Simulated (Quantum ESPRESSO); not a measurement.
Runs of Quantum ESPRESSO 7.5 on PdS2. It takes space group P-3m1 (No. 164, trigonal). Conventional cell: a = 3.514 Å, b = 3.514 Å, c = 5.669 Å, α = 90.00°, β = 90.00°, γ = 120.00°. Pd (site symmetry -3m) has 6 S at 2.48 Å as nearest neighbours. S (site symmetry 3m) has 3 Pd at 2.48 Å as nearest neighbours. The cell comes from a database or a generator and needn't be the stable form of this composition.

```csv
spin,U,fixed moment (μB),magnetic state asked for,moments locked,iterations with occupations held,gap on the mesh (eV),moment (μB),largest force (eV/Å)
"collinear, zero start",Pd d U = 4 eV,0.0,nm_spin,total,5,-,0.00,1.33
"collinear, ferromagnetic start",Pd d U = 2 eV,-,free,none,-,0.23,0.00,1.34
"collinear, ferromagnetic start",Pd d U = 7 eV,-,free,none,-,0.09,0.01,(b)
"collinear, ferromagnetic start",Pd d U = 1 eV,-,free,none,12,(a),0.00,1.34
```

Alike in all rows: task single point; level PBE+U; potentials or basis JTH 2.0 PBE; cell as given; k mesh 3 × 3 × 2; cutoff (eV) 490; smearing gaussian 0.05 eV; the mesh is coarse, so values aren't converged.

Task: Fill in the values left out.

Result: (a) 0.25; (b) 1.27.

Caveats: all runs use coarse meshes; forces of over 1 eV/Å show positions far from the minimum, so gaps and moduli don't describe the material at rest; an odd mesh through Γ misses points on the zone boundary, where band edges often lie (some runs); the total moment is fixed, so each spin has its own Fermi level (some runs).

A k mesh can miss the band edges, and the runs leave out spin-orbit coupling on Pd.

A gap of «none» marks a metal or a gap under the smearing width.

Timing: 4 timed runs behind this (PBE+U single point; inputs of 3 atoms) took 65 s to 3 min of wall time each, on one thread of Arm Neoverse N1. The hosts were shared, so the times are rough.
